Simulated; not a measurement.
**MoC: restoring forces**

Aim: deform MoC (atom 2 (C) moved by (0.017, 0.017, 0.017) Å) and compute stress, forces and field gradients with LAPW, PAW and all-electron datasets made for the crystal.

Method: DFT PBE, scalar-relativistic.

1 further run of the same task is left out (set aside as unsound or not needed).

## (1) The structure to begin with

The structure is cubic, space group Fm-3m (No. 225). The conventional cell has a = 4.368 Å, b = 4.368 Å, c = 4.368 Å, α = 90.00°, β = 90.00°, γ = 90.00°. Around Mo (site symmetry m-3m) lie 6 C at 2.18 Å. C (site symmetry m-3m) is surrounded by 6 Mo at 2.18 Å.

As a file:

```
Mo C
1.0
     0.00000    2.18393    2.18393
     2.18393    0.00000    2.18393
     2.18393    2.18393    0.00000
Mo C
1 1
Cartesian
  0.0000 0.0000 0.0000
  2.1839 2.1839 2.1839
```

Atoms are numbered in the order of the input: Mo1, C2.

## (2) After the deformation

Space group Fm-3m before, R3m after.

## (3) LAPW, all electrons

input.yaml reads:

```yaml
crystal:
  lattice:
    - [0.0, 2.1839327113, 2.1839327113]
    - [2.1839327113, 0.0, 2.1839327113]
    - [2.1839327113, 2.1839327113, 0.0]
  atoms:
    - { symbol: Mo, position: [0.0, 0.0, 0.0] }
    - { symbol: C, position: [0.5039655526, 0.5039655526, 0.5039655526] }
kpoints:
  mp_grid: { grid: [16, 16, 16] }
scf:
  occupations: { method: fermi_dirac, width: 0.08 }
hamiltonian:
  xc: pbe
  pseudopotentials: { kind: all_electron, lapw: { basis_error: 0.00025 } }
output:
  forces: true
  stress: true
  eigenvalues: true
```

## (4) PAW on the default files

input.yaml, as its differences from that of step 3:

```diff
@@ -14,3 +14,3 @@
   xc: pbe
-  pseudopotentials: { kind: all_electron, lapw: { basis_error: 0.00025 } }
+  pseudopotentials: { kind: paw }
 output:
@@ -19 +19,2 @@
   eigenvalues: true
+  efg: { contact_densities: true }
```

## (5) All-electron PAW on datasets made for the crystal

input.yaml, as its differences from that of step 4:

```diff
@@ -14,3 +14,3 @@
   xc: pbe
-  pseudopotentials: { kind: paw }
+  pseudopotentials: { kind: all_electron, datasets: crystal }
 output:
```

(Steps that only read results are left out.)

**Question.** What will these runs give? Wanted: pressure; largest shear or deviatoric stress; force on C2 along the move.

The runs gave:

```
                                 quantity                                           value
                                 pressure  LAPW 0.05, PAW 0.12, crystal datasets 0.05 GPa
largest shear or deviatoric stress (LAPW)                                        0.02 GPa
               force on C2 along the move                                     -0.169 eV/Å
```

**Reading.** The force on C2 points against the move, a stiffness of 5.64 eV/Å² with all periodic images moving together. No run of the undeformed cell stands beside it, so the pressure holds what the given cell had before the change. PAW: stress within 0.06 GPa of LAPW, forces within 1 meV/Å. Crystal datasets: stress within 0.01 GPa of LAPW, forces within 1 meV/Å.

Time and hardware: 3 timed runs behind this (inputs of 2 atoms) took 7.9 to 94 s of wall time each, on one thread (processor not recorded). The program was a development build.
